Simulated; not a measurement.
# Two states of CrBrO

```
Cr O Br
1.0
     3.73738   -0.06056    0.01749
    -0.05067    3.21310   -0.03370
     0.03784   -0.08716    8.44326
Cr O Br
2 2 2
Direct
  0.23243 0.23496 0.10572
  0.74697 0.73852 0.89597
  0.24186 0.76601 0.96724
  0.74455 0.25035 0.04575
  0.25744 0.76174 0.31255
  0.74215 0.24659 0.68341
```

Level: r2SCAN, with U_eff = 6.2 eV on Cr d (all-electron-ortho-atomic projectors); 500 eV; 5×6×2 (shifted by 0.5, 0.5, 0.5 steps) mesh; fermi-dirac occupations (width 0.1 eV); the program, fixed geometry.

State A: Cr1 up, Cr2 down (collinear spin). State B: Cr1 down, Cr2 down (collinear spin).

Task: Which state is lower, and how do they differ?

Result: State B is lower by 8.2 meV an atom at zero smearing.

| state | free energy (meV/atom) | largest moment in a small sphere (μB) | net moment (μB/cell) | gap on mesh (eV) | pressure (GPa) | largest force (eV/Å) |
| --- | --- | --- | --- | --- | --- | --- |
| A | 8.2 | 2.53 | 0.00 | 2.63 | 13.7 | 2.57 |
| B | 0.0 | 2.56 | 6.00 | 2.36 | 13.7 | 2.58 |

Origin: a strained cell with displaced atoms, so it need not be a known compound. Caveats: an odd or shifted mesh can miss the band edges, so this level's true gap may be smaller; atoms or cell far from equilibrium.

Time and hardware: of two timed runs behind this (inputs of 6 atoms), the shorter took 51 s of wall time and the longer 1.7 min, on one thread of Intel Xeon Platinum 8488C (Sapphire Rapids). Launch command: `dft run input.yaml --threads 1 --pin off --max-ram 2560MiB --backend cpu --events-out ev --progress --plain --runs-dir out`. The hosts were shared, so the times are rough. The program was a development build.
